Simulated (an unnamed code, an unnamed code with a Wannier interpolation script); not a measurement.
Rows from a G0W0 calculation on Te2Mo (2H monolayer) (unnamed code; G0W0 on PBE, plane waves, PAW; 12×12×1 mesh, 540 empty bands, screening to 80 eV), in eV. Spin-orbit coupling is left out.

```tsv
row	k	band	start	Σx	Σc at the solution	Vxc
A	(0.333, 0.333, 0.000)	c1	-3.792	-15.395	-3.618	-19.577
B	(0.333, 0.333, 0.000)	v3	-7.776	-15.969	2.269	-13.255
C	(0.333, 0.333, 0.000)	v1	-4.869	-18.190	0.124	-18.107
D	(0.333, 0.333, 0.000)	v2	-6.592	-18.290	1.884	-16.141
E	(0.333, 0.333, 0.000)	c3	-2.373	-14.649	-4.624	-19.740
F	(0.333, 0.333, 0.000)	c2	-2.990	-12.880	-3.784	-17.191
```

Q: Work out each quasiparticle level and how far it moved.

The quasiparticle equation reads E = start + Σx + Σc(E) − Vxc.

```tsv
row	E (eV)	shift (eV)
A	-3.227	+0.565
B	-8.221	−0.445
C	-4.828	+0.041
D	-6.856	−0.264
E	-1.906	+0.466
F	-2.462	+0.528
```

The gap over the computed points goes from 1.08 eV to 1.60 eV.

Limits: not at the basis limit; no spin-orbit coupling.

Cost of the run (unnamed code, G0W0, PBE, Te2Mo, 3 atoms, k-mesh 12×12×1, cutoff 420 eV, 540 empty bands, screening cutoff 80 eV, contour deformation): 25 min of wall time on 12 threads of Intel Xeon 6975P-C (Granite Rapids), shared host.

[Paths, hosts, dates, memory and timing lines, banners, echoed tables and standing remarks are left out of the program output.]

[Logs are printed without paths, hosts, clocks, repeated set-up lines and the standing remarks that a program may print on its own settings, such as how far it seeks lower states.]

[Runs of the session that timed out or met a known fault of the program may be left out.]

[Hosts, paths, dates, database ids (printed as entryN), source tags and the programs' standing remarks are cut or masked in the printed files.]
